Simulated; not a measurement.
## Relaxing SnS in the zincblende type

First guess:

```
CELL_PARAMETERS angstrom
0.00000 2.86484 2.86484
2.86484 0.00000 2.86484
2.86484 2.86484 0.00000
ATOMIC_POSITIONS crystal
Sn 0.00000 0.00000 0.00000
S 0.25000 0.25000 0.25000
```

These are results of DFT, PBE, PAW with the program's default frozen-core files, scalar-relativistic, not measurements.

Cell and atoms relax within the symmetry of the start on a 10×10×10 k mesh with 0.08 eV Fermi–Dirac smearing.

The start is built from a prototype, known or not as a phase of this compound; the cutoff is 420 eV.

No spin–orbit coupling, which matters for the heavy atoms here.

(1) What is the pressure of the first guess?

(2) What does it relax to?

(3) How much energy does the relaxation release?

## Answers

(1) 25.0 GPa.

(2) a = 6.523 Å, b = 6.523 Å, c = 6.523 Å, α = 90.00°, β = 90.00°, γ = 90.00° (conventional cell), 34.69 Å³ per atom:
```cif
data_structure
_symmetry_space_group_name_H-M 'F-43m'
_symmetry_Int_Tables_number 216
_cell_length_a 6.5227
_cell_length_b 6.5227
_cell_length_c 6.5227
_cell_angle_alpha 90.000
_cell_angle_beta 90.000
_cell_angle_gamma 90.000
_cell_volume 277.51
loop_
_atom_site_label
_atom_site_type_symbol
_atom_site_symmetry_multiplicity
_atom_site_Wyckoff_symbol
_atom_site_fract_x
_atom_site_fract_y
_atom_site_fract_z
_atom_site_occupancy
Sn1 Sn 4 a 0.00000 0.00000 0.00000 1
S1 S 4 d 0.25000 0.25000 0.75000 1
```

(3) 660 meV/atom.

Time and hardware: the run behind this (2 atoms in its input) took 26 s on one thread (processor not recorded). The program was a development build.
